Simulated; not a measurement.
All numbers below come from DFT PBE, scalar-relativistic, plane waves, PAW. All cells share a 420 eV cutoff and Γ-centred k meshes spaced at most about 0.3 Å⁻¹ (about 0.25 or finer for metals, 2π included). No spin polarisation.

These are static total energies at zero pressure.

Compare these two cells of NaSe3, each relaxed at this level.

A.

```xyz
4
Lattice="-2.0344 2.0344 5.2641 2.0344 -2.0344 5.2641 2.0344 2.0344 -5.2641" Properties=species:S:1:pos:R:3 pbc="T T T"
Na    0.0000    0.0000    0.0000
Se    0.0000    0.0000    5.2641
Se    2.0344    0.0000    2.6320
Se    0.0000    2.0344    2.6320
```

B.

```xyz
4
Lattice="4.4108 0.0000 0.0000 0.0000 4.4108 0.0000 0.0000 0.0000 4.4108" Properties=species:S:1:pos:R:3 pbc="T T T"
Na    0.0000    0.0000    0.0000
Se    0.0000    2.2054    2.2054
Se    2.2054    0.0000    2.2054
Se    2.2054    2.2054    0.0000
```

Question: Which would you expect to be lower, and how large is the difference?

Answer: They are level within the accuracy (3 meV/atom apart, with B the lower in these runs). A has space group I4/mmm (No. 139), 21.8 Å³/atom and no gap on its mesh; B has space group Pm-3m (No. 221), 21.5 Å³/atom and no gap. Counting Se atoms around Na (those within 1.25 times the shortest such distance or 1.15 times the sum of covalent radii, 1.27 where that leaves under three; a plus sign parts nearer from farther groups), A has Na 4+8 and B has Na 12. Both come from invented guesses.

For metals, differences of a few meV/atom aren't resolved. In I4/mmm, Pm-3m an odd number of electrons in the primitive cell allows no gap without spin; a larger cell or a magnetic state could open one. Cells relaxed within their symmetry can be saddle points.
